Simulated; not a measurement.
Theory: DFT PBE, scalar-relativistic, plane waves, PAW. Cutoff 420 eV, Γ-centred meshes of about 0.25 Å⁻¹ or finer for metals and 0.3 Å⁻¹ for insulators (2π included), Gaussian smearing. No spin polarisation.

These are static total energies at zero pressure.

Compare these two cells of Sn₅H, each relaxed at this level.

1.

```
CELL_PARAMETERS angstrom
3.29370 0.00000 0.00000
-1.64685 2.85242 0.00000
0.00000 0.00000 15.57446
ATOMIC_POSITIONS crystal
Sn 0.66667 0.33333 0.39814
Sn 0.66667 0.33333 0.60186
Sn 0.66667 0.33333 0.00000
Sn 0.66667 0.33333 0.80425
Sn 0.66667 0.33333 0.19575
H 0.00000 0.00000 0.50000
```

2.

```
CELL_PARAMETERS angstrom
1.66804 0.96304 15.51932
-1.66804 0.96304 15.51932
0.00000 -1.92608 15.51932
ATOMIC_POSITIONS crystal
Sn 0.41268 0.41268 0.41268
Sn 0.99621 0.99621 0.99621
Sn 0.59580 0.59580 0.59580
Sn 0.20179 0.20179 0.20179
Sn 0.80707 0.80707 0.80707
H 0.03645 0.03645 0.03645
```

Question: Which form is favoured at zero pressure, and by what margin per atom?

Answer: Cell 2 is lower, by 35 meV/atom. Cell 1 has space group P-6m2 (No. 187), 24.4 Å³/atom and no gap on its mesh; cell 2 has space group R3m (No. 160), 24.9 Å³/atom and no gap. Counting Sn atoms around H (those within 1.25 times the shortest such distance or 1.15 times the sum of covalent radii, 1.27 where that leaves under three; the shortest distance is added where it exceeds 1.18 times the sum of covalent radii), cell 1 has H 6 from 2.5 Å and cell 2 has H 1. Even the lower one lies +0.19 eV/atom against the reference forms of the elements (uncorrected), so neither is stable at this level. Both come from trial cells of a structure search, whose lowest cell (P-3m1, 33.4 Å³/atom) lies 115 meV/atom below the lower of the two.

With hydrogen, zero-point motion can shift such differences by 10 meV/atom or more. Cells relaxed within their symmetry can be saddle points. Some structure types and database cells were kept out of the candidates from the start, so a known form may be missing.

Of two of the runs behind this (PBE cell relaxation; inputs of 6 to 12 atoms), the shorter took 2 min of wall time and the longer 7.7 min, on one thread of Arm Neoverse V2. Launch command: `dft run input.yaml --threads 1 --pin off --max-ram 2560MiB --backend cpu --events-out ev --progress --plain --runs-dir out`. The hosts were shared, and the program was a development build.
